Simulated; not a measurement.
All numbers below come from an electronic-structure code, DFT PBE, scalar-relativistic, plane waves, PAW. Settings: cutoff 420 eV, Γ-centred meshes spaced at most about 0.3 Å⁻¹, and about 0.25 Å⁻¹ or finer for metals (2π included), Gaussian smearing. No spin polarisation in the final relaxations.

Temperature and zero-point effects are left out. All come from trial cells, and lower structures may exist.

Question: Order these relaxed structures of Li3Pb by energy, lowest first, with the energy over the lowest of them.
A. Space group Pm-3n (No. 223), cubic, a = 5.371 Å. Li is surrounded by 2 Li at 2.69 Å, 4 Pb at 3.00 Å and 8 Li at 3.29 Å; Pb is surrounded by 12 Li at 3.00 Å.
B. Space group R-3c (No. 167), trigonal, a = 8.027 Å, c = 8.200 Å. Around Li lie 4 Li at 2.73–2.84 Å, 4 Pb at 3.00–3.04 Å and 4 Li at 3.22 Å; around Pb lie 12 Li at 3.00–3.04 Å.

Answer: B (0 meV/atom), A (12 meV/atom). Forms: B R-3c; A A15 type, Pm-3n. Counting all near atoms (those within 1.25 times the shortest distance at each site; a plus sign parts nearer from farther groups): B has Li 12, Pb 12; A has Li 2+12, Pb 12.

The k mesh leaves some 4 meV/atom of noise in the energy of each metallic cell. These runs have no spin–orbit coupling, which can matter for Pb. Cells relaxed within their symmetry can be saddle points. The R-3c cell of Li3Pb came from shaking the Pm-3n one. The part of the Crystallography Open Database at hand lists Li3Pb in space group No. 225, which no cell shown has. Some candidate types were left out of the draw beforehand, so a known form may be missing.

Run times: of two of the runs behind this (PBE cell relaxation; inputs of 8 atoms), the shorter took 7.5 s of wall time and the longer 8.7 s, on 4 threads of Arm Neoverse V1. Launch command: `dft run input.yaml --threads 4 --pin off --max-ram 8192MiB --backend cpu --events-out ev --progress --plain --runs-dir out`. The hosts were shared, and the program was a development build.
